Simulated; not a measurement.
## Charge transition levels of a Si vacancy in diamond Si

Supercell of 63 atoms (a = 10.866 Å, b = 10.866 Å, c = 10.866 Å, α = 90.00°, β = 90.00°, γ = 90.00°), the Γ point alone, the program with PAW and plane waves, without spin–orbit coupling. Each charge state was relaxed with PBEsol; where several starts ran, each row takes the lowest. The valence top and gap of the host come from its small cell on a dense mesh, with the band extrema sought between the mesh points, lined up by the mean potential. Energies hold the monopole and alignment terms (assumed dielectric constant 11.7) and put the Fermi level at the host's valence top.

PBEsol (host gap 0.46 eV):

```
charge  energy less that of q = +2 (eV)  moment (μB)  nearest atoms to the placed atom or the middle of the vacant sites (Å)
    +2                            0.000  0 (no spin)                                      Si 2.36, Si 2.37, Si 2.37, Si 2.38
   +1*                            0.175          1.0                                      Si 2.31, Si 2.31, Si 2.31, Si 2.33
     0                            0.560          2.0                                      Si 2.25, Si 2.27, Si 2.27, Si 2.28
    −1                            1.187          3.0                                      Si 2.24, Si 2.25, Si 2.25, Si 2.26
   −2*                            1.886  0 (no spin)                                      Si 1.90, Si 1.90, Si 2.49, Si 2.56
```

(1) Where do the PBEsol transition levels lie? A level (q/q′) is [E(q′) − E(q)]/(q − q′).

* the charge sits partly or wholly in a band of the host, so this cell can't place a level with this state, and a match or miss with it says little.

A level within a few tenths of an eV of an edge may be shallow, or near the edge only because that functional's gap is too small. A cell of this size at one k point can't place a shallow carrier.

Each state relaxed from few starts and may have missed a lower structure; the structure can change with the charge, also beyond the atoms listed.

The alignment term reaches 0.45 eV here, and the levels are uncertain by a good part of that.

By PBEsol the host's top filled band at this k point lies -0.05 eV below the valence top and its lowest empty band 0.16 eV above the conduction edge. A charge in those bands shifts the levels by as much, and the point-charge term doesn't apply to it.

A level outside the gap means that one of its two charge states isn't stable for a Fermi level in the gap, in this cell.

Results:

(1) Among the charges computed, from the valence top: (+2/+1) at 0.18 eV (with a starred state); (+1/0) at 0.38 eV (with a starred state); (0/−1) at 0.63 eV, above the gap; (−1/−2) at 0.70 eV (with a starred state), above the gap.

The unmarked neutral and singly negative states carry moments of 2.0 and 3.0 μB, as expected if electrons enter the vacancy's triply degenerate dangling-bond level with parallel spins. This disagrees with the established picture of the silicon vacancy, in which Jahn–Teller distortion pairs the neighbouring atoms, outweighs exchange and leaves both states low-spin. The likely cause is the small periodic cell sampled at Γ, where overlap between vacancy images and constrained long-range relaxation can weaken the pairing.

The spin error matters for the energies too. A neutral state missing its pairing energy lies too high, which would push (+1/0) upwards and work against the negative-U behaviour known for the donor levels. The computed order of those levels is therefore no evidence against negative U. Nor does (0/−1) at 0.63 eV show that the vacancy lacks acceptor states, since both charge states involved have the doubtful spin configuration. Low-spin solutions with broken symmetry were not shown to be higher in energy.

Cost: 7 timed runs behind this (inputs of 2 to 64 atoms) took 2.1 to 50 s of wall time each (median 13 s), on 7 to 8 threads of Arm Neoverse V2 (where recorded), plus one NVIDIA GB300 GPU for 4 of the runs. Of these: PBEsol single point (2 runs, 2 to 64 atoms), 2.1 to 9.4 s each on 7 to 8 threads, plus one NVIDIA GB300 GPU for one of the runs; PBEsol relaxation (4 runs, 63 atoms), 13 to 50 s each on 7 to 8 threads, plus one NVIDIA GB300 GPU for 2 of the runs. Launch command of the longest: `dft run in.yaml --threads 7 --pin off --max-ram 13300MiB --runs-dir r --events-out ev --progress --plain`. The times give a sense of scale, and aren't a controlled comparison. Some machines were shared, so the times are rough. The program was a development build.
